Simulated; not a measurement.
These are results of DFT PBE, scalar-relativistic, plane waves, PAW, and for the lanthanide a 4f-in-core norm-conserving potential, in the program, not measurements. All cells share a 630 eV cutoff and Γ-centred k meshes spaced about 0.3 Å⁻¹ or finer (0.25 for metals, 2π included). No spin polarisation in the final relaxations.

All energies are static (0 K, no zero-point motion). All come from trial cells, and lower structures may exist.

Question: Order these relaxed structures of Dy5C by energy, lowest first, with the energy over the lowest of them.
1.

```
CELL_PARAMETERS angstrom
-2.51631 4.11377 4.13703
2.51631 -4.11377 4.13703
2.51631 4.11377 -4.13703
ATOMIC_POSITIONS crystal
Dy 0.71092 0.00000 0.71092
Dy 0.28908 0.00000 0.28908
Dy 0.71180 0.71180 0.00000
Dy 0.28820 0.28820 0.00000
Dy 0.00000 0.50000 0.50000
C 0.00000 0.00000 0.00000
```

2.

```
CELL_PARAMETERS angstrom
3.30844 1.91013 4.01459
-3.30844 1.91013 4.01459
0.00000 -3.82026 4.01459
ATOMIC_POSITIONS crystal
Dy 0.00000 0.00000 0.50000
Dy 0.50000 0.00000 0.00000
Dy 0.00000 0.50000 0.00000
Dy 0.38131 0.38131 0.38131
Dy 0.61869 0.61869 0.61869
C 0.00000 0.00000 0.00000
```

3.

```
CELL_PARAMETERS angstrom
2.80296 -8.39700 0.00000
2.80296 8.39700 0.00000
0.00000 0.00000 3.37970
ATOMIC_POSITIONS crystal
Dy 0.10384 0.89616 0.50000
Dy 0.69453 0.30547 0.00000
Dy 0.89616 0.10384 0.50000
Dy 0.30547 0.69453 0.00000
Dy 0.50000 0.50000 0.50000
C 0.00000 0.00000 0.00000
```

Answer: 1 (0 meV/atom), 3 (152 meV/atom), 2 (306 meV/atom). Forms: 1 Immm; 3 Cmmm; 2 R-3m. Counting Dy atoms around C (those within 1.25 times the shortest such distance or 1.15 times the sum of covalent radii, 1.27 where that leaves under three): cell 1 has C 6; cell 3 has C 4; cell 2 has C 6.

With atoms moved at random, Immm (by 107 meV/atom) fell into a lower structure. Without a clear test, and held by symmetry: Cmmm and R-3m. Some structure types and database cells were kept out of the candidates from the start, so a known form may be missing.

The lanthanide is trivalent by construction, without f bands, f moments or other valences.

Time and hardware: 6 of the runs behind this (PBE cell relaxation; inputs of 6 atoms) needed 1.7 to 8.2 min of wall time each (median 3.8 min), on one thread of Arm Neoverse V2. Launch command: `dft run input.yaml --threads 1 --pin off --max-ram 2816MiB --backend cpu --events-out ev --progress --plain --runs-dir out`. The hosts were shared, so the times are rough. The program was a development build.
